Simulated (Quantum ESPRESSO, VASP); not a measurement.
This is a calculation of HfBeTe for VASP 6.6.1. The cell comes from a database or a generator and needn't be the stable form of this composition.

Contents of INCAR:

```
PREC = Accurate
ENCUT = 520
EDIFF = 1E-7
ISMEAR = -1
SIGMA = 0.05
LREAL = F
LASPH = T
NELM = 100
ALGO = Normal
ISIF = 2
LWAVE = F
LCHARG = F
GGA = PE
NBANDS = 16
```

File KPOINTS:

```
regular mesh
0
Gamma
  8 8 7
```

POSCAR

```
HfBeTe
1.0
    3.9910938000      0.0000000000      0.0000000000
   -1.9955469000      3.4563886200      0.0000000000
    0.0000000000      0.0000000000      4.1858667000
Hf Be Te
1 1 1
Direct
    0.6666666700      0.3333333300      0.0000000000
    0.0000000000      0.0000000000      0.5000000000
    0.3333333300      0.6666666700      0.5000000000
```

Potentials or basis: VASP PAW PBE potentials, release 64 (Hf_pv, Be, Te).

Command:

```sh
$ cat potpaw_PBE.64/Hf_pv/POTCAR potpaw_PBE.64/Be/POTCAR potpaw_PBE.64/Te/POTCAR > POTCAR
$ mpirun -np 1 vasp_std > vasp.out
```

Q: Set up the same calculation for Quantum ESPRESSO 7.5. Potentials or basis there: SSSP 1.3 efficiency PBE, cutoff 816 eV.

A: As run (cutoffs and basis follow the program's own potentials, and thresholds, step limits or extra output files can differ):

Contents of pw.in:

```
&CONTROL
  calculation = 'scf'
  prefix = 'pwscf'
  outdir = './tmp'
  pseudo_dir = './pseudo'
  tprnfor = .true.
  tstress = .true.
  disk_io = 'nowf'
/
&SYSTEM
  ibrav = 0
  nat = 3
  ntyp = 3
  ecutwfc = 60
  ecutrho = 440
  nbnd = 18
  occupations = 'smearing'
  smearing = 'fd'
  degauss = 0.00367493
/
&ELECTRONS
  conv_thr = 6d-10
  electron_maxstep = 120
  mixing_beta = 0.5
/
ATOMIC_SPECIES
Hf   178.4900 Hf-sp.oncvpsp.upf
Be     9.0122 be_pbe_v1.4.uspp.F.UPF
Te   127.6000 Te_pbe_v1.uspp.F.UPF
CELL_PARAMETERS angstrom
   3.9910938000    0.0000000000    0.0000000000
  -1.9955469000    3.4563886200    0.0000000000
   0.0000000000    0.0000000000    4.1858667000
ATOMIC_POSITIONS crystal
Hf     0.6666666700    0.3333333300    0.0000000000
Be     0.0000000000    0.0000000000    0.5000000000
Te     0.3333333300    0.6666666700    0.5000000000
K_POINTS automatic
8 8 7 0 0 0
```

Potentials or basis: SSSP 1.3 efficiency PBE.

Command:

```bash
$ OMP_NUM_THREADS=1 pw.x -in pw.in > pw.out
```

Both were run:

|  | VASP | Quantum ESPRESSO |
| --- | --- | --- |
| Pressure | -0.8 GPa | -0.7 GPa |

The potentials hold 18 and 22 valence electrons a cell.

Pressure is positive in compression.

Wall times: PBE single point in Quantum ESPRESSO, 32 s on one thread. They ran on Intel Xeon 6975P-C (Granite Rapids). The times give a sense of scale, and aren't a controlled comparison. The hosts were shared with other jobs.
